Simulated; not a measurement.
The elements of this relaxed trial crystal are hidden behind letters.

```
lattice vectors (Å)
   3.3772   -1.9154    0.0000
   3.3772    1.9154    0.0000
  -2.2840    0.0000    7.8895
fractional positions
X 0.5950 0.5950 0.3055
X 0.4050 0.4050 0.6945
Z 0.0000 0.0000 0.5000
Z 0.7863 0.7863 0.9029
Z 0.2137 0.2137 0.0971
```

These are results of an electronic-structure code, DFT PBE, scalar-relativistic, plane waves, PAW, not measurements. Settings of the last relaxation (5-atom cell): 420 eV, 12×12×6 k points, Gaussian smearing of 0.10 eV, no spin polarisation.

| Property | Result |
| --- | --- |
| Space group | C2/m (No. 12) |
| Conventional cell | a = 6.754 Å, b = 3.831 Å, c = 8.213 Å, β = 106.1° |
| Volume per atom | 20.41 Å³ |
| Density | 6.02 g/cm³ |
| Formation energy | +0.12 eV/atom |
| Gap on the 12×12×6 mesh of the 5-atom cell | 0 eV (a metal) |

Energies are uncorrected and count from the elements' standard states at the same level.

Q: X is a p-block element of period 4 and Z is a p-block element of period 4. Which elements are they?

A: X = Ge, Z = As, so the formula is Ge2As3. Density times volume gives a mean mass of 6.02 × 20.41/1.6605 = 74.0 u per atom, and this set has 74.0 u. Among the elements that the hints allow, noble gases aside, only these give it. Around Ge lie 6 As at 2.67–2.83 Å; As on a site of symmetry 2/m is surrounded by 6 Ge at 2.68–2.76 Å; around As on a site of symmetry m lie 2 As at 2.62 Å, 1 Ge at 2.67 Å, 2 Ge at 2.83 Å and 1 As at 2.88 Å.

An odd number of electrons in the primitive cell allows no gap without spin; a larger cell or a magnetic state could open one. The cell is a metal run without spin; a magnetic state may lie lower. Symmetry constrained the relaxation, so the result can be a saddle point. Another cell of Ge2As3 relaxed alike, in P1, lies 31 meV/atom lower, so this cell isn't the stable form at this level.

Wall time of the runs with 5 atoms in the input, where recorded: PBE single point, 3.4 s; PBE cell relaxation (3 runs), 40 s to 11 min each. They ran on one thread of Intel Xeon 6975P-C (Granite Rapids). Launch command: `dft run input.yaml --threads 1 --pin off --max-ram 2560MiB --backend cpu --events-out ev --progress --plain --runs-dir out`. The times give a sense of scale, and aren't a controlled comparison. The hosts were shared, and the program was a development build.
